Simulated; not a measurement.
All numbers below come from DFT PBE, scalar-relativistic, plane waves, PAW. Settings: cutoff 420 eV, Γ-centred meshes spaced at most about 0.3 Å⁻¹ (2π included), Gaussian smearing. No spin polarisation.

Temperature and zero-point effects are left out.

Two relaxed structures of ScAl3N4:

A.

Space group Pm-3m (No. 221). a = 4.216 Å, b = 4.216 Å, c = 4.216 Å, α = 90.00°, β = 90.00°, γ = 90.00°
```tsv
atom	site	symmetry	x	y	z
Sc	1a	m-3m	0.0000	0.0000	0.0000
Al	3c	4/mm.m	0.5000	0.0000	0.5000
N	3d	4/mm.m	0.0000	0.5000	0.0000
N	1b	m-3m	0.5000	0.5000	0.5000
```

B.

Space group P-43m (No. 215). a = 4.529 Å, b = 4.529 Å, c = 4.529 Å, α = 90.00°, β = 90.00°, γ = 90.00°
```csv
atom,site,symmetry,x,y,z
Sc,1b,-43m,0.5000,0.5000,0.5000
Al,3d,-42.m,0.5000,0.0000,0.0000
N,4e,.3m,0.7627,0.2373,0.7627
```

Task: Which would you expect to be lower, and how large is the difference?

Result: B is lower, by 115 meV/atom. A has Sc and Al ordered on rock salt sites, space group Pm-3m (No. 221), 9.4 Å³/atom and a gap of 2.11 eV on its mesh; B has Sc and Al ordered on zinc blende sites, space group P-43m (No. 215), 11.6 Å³/atom and a gap of 3.26 eV. Counting N atoms around Al and Sc (those within 1.25 times the shortest such distance or 1.15 times the sum of covalent radii), A has Sc 6, Al 6 and B has Sc 4, Al 4. The lower one is the more open, so pressure narrows the difference. Both come from invented guesses. The lowest form computed isn't among them: it has Sc and Al ordered on zinc blende sites, space group P-4m2 (No. 115), 11.6 Å³/atom and lies 19 meV/atom below the best shown.

Kohn–Sham gaps at this level usually fall short of measured ones. Cells relaxed within their symmetry can be saddle points. Some candidate types were left out of the draw beforehand, so a known form may be missing.
